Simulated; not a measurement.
Below is a relaxed structure of TiW3C4. The cell was found from a structure generator's guess, not taken from experiment.

These are results of an electronic-structure code, DFT PBE, scalar-relativistic, plane waves, PAW, not measurements. Cutoff 420 eV, Γ-centred mesh, Gaussian smearing, collinear spin.

```xyz
8
Lattice="2.9395 0.0000 0.0000 -1.4698 2.5457 0.0000 0.0000 0.0000 11.3035" Properties=species:S:1:pos:R:3 pbc="T T T"
Ti    0.0000    0.0000    5.6517
W     0.0000    0.0000    8.4505
W     0.0000    0.0000    0.0000
W     0.0000    0.0000    2.8530
C     1.4698    0.8486    9.8962
C     1.4698    0.8486    1.4072
C     1.4698    0.8486    4.1961
C     1.4698    0.8486    7.1074
```

The zero of energy is the elements' standard structures at the same level; no fitted shifts are applied.

Problem. What space group does it have?

Solution. P-6m2 (No. 187), with Ti and W ordered on tungsten carbide sites. Conventional cell: a = 2.940 Å, c = 11.303 Å. Ti has 6 C at 2.24 Å, 2 W at 2.80 Å and 6 Ti at 2.94 Å; around W on a site of symmetry 3m lie 6 C at 2.16–2.23 Å, 1 Ti at 2.80 Å and 7 W at 2.85–2.94 Å; around W on a site of symmetry -6m2 lie 6 C at 2.20 Å and 8 W at 2.85–2.94 Å; C on its first site is surrounded by 6 W at 2.20–2.23 Å; 1 more site not described.

Problem. What is its formation energy per atom?

Solution. −0.15 eV/atom. It lies below the elements, which doesn't yet make it stable against other compounds or structures.

Problem. Is it a metal?

Solution. Yes, bands cross the Fermi level on the 12×12×4 mesh.

Problem. Which magnetic moments does it keep?

Solution. 0.07 μB per atom net, the space between the atoms included; by site: Ti 0.3 μB.

The last run used collinear spin, a 12×12×4 mesh (in the run's order of axes) for its 8-atom cell and Gaussian smearing of 0.10 eV. These runs have no spin–orbit coupling, which can matter for W. The reference form of C is held partly by dispersion forces, which this level lacks. The magnetic state reached may not be the lowest. A structure relaxed within its symmetry needn't be a true minimum.

Wall time of the runs with 8 atoms in the input, where recorded: PBE single point (2 runs), 5.6 to 18 s each; PBE cell relaxation (2 runs), 50 s to 6 min each. They ran on one thread of Arm Neoverse V2. Launch command: `dft run input.yaml --threads 1 --pin off --max-ram 2560MiB --backend cpu --events-out ev --progress --plain --runs-dir out`. This isn't a like-for-like benchmark. The hosts were shared, and the program was a development build.
